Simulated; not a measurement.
Computed with DFT PBE, scalar-relativistic, plane waves, PAW. All cells share a 420 eV cutoff and Γ-centred k meshes spaced about 0.3 Å⁻¹ or finer (0.25 for metals, 2π included). No spin polarisation.

All energies are static (0 K, no zero-point motion).

Two relaxed structures of LiHf4O3:

A.

```
Li Hf O
1.0
     3.15701    0.00000    0.00000
    -1.57850    2.73405    0.00000
     0.00000    0.00000   13.07143
Li Hf O
1 4 3
Direct
  0.00000 0.00000 0.00000
  0.66667 0.33333 0.61059
  0.33333 0.66667 0.38941
  0.66667 0.33333 0.19936
  0.33333 0.66667 0.80064
  0.00000 0.00000 0.50000
  0.66667 0.33333 0.89986
  0.33333 0.66667 0.10014
```

B.

```
Li Hf O
1.0
    -1.56760    1.56760   11.14462
     1.56760   -1.56760   11.14462
     1.56760    1.56760  -11.14462
Li Hf O
1 4 3
Direct
  0.00000 0.00000 0.00000
  0.40392 0.40392 0.00000
  0.59608 0.59608 0.00000
  0.19867 0.19867 0.00000
  0.80133 0.80133 0.00000
  0.91383 0.91383 0.00000
  0.50000 0.50000 0.00000
  0.08617 0.08617 0.00000
```

Question: Which is lower in energy, and by how much?

Answer: B is lower, by 31 meV/atom. A has space group P-3m1 (No. 164), 14.1 Å³/atom and no gap on its mesh; B has space group I4/mmm (No. 139), 13.7 Å³/atom and no gap. Counting O atoms around Hf and Li (those within 1.25 times the shortest such distance or 1.15 times the sum of covalent radii, 1.27 where that leaves under three; a plus sign parts nearer from farther groups; a slash parts the counts of unlike sites), A has Li 6, Hf 3 and B has Li 2+4, Hf 1/5. Both come from trial cells of a structure search.

Spin–orbit coupling, which can matter for Hf, is left out. In P-3m1, I4/mmm an odd number of electrons in the primitive cell allows no gap without spin; a larger cell or a magnetic state could open one. With atoms moved at random, A came back. B had no clear such test and can be a saddle point.

Of two of the runs behind this (PBE cell relaxation; inputs of 8 atoms), the shorter took 2.4 min of wall time and the longer 14 min, on one thread of Intel Xeon Platinum 8488C (Sapphire Rapids). Launch command: `dft run input.yaml --threads 1 --pin off --max-ram 2560MiB --backend cpu --events-out ev --progress --plain --runs-dir out`. The hosts were shared, so the times are rough. The program was a development build.
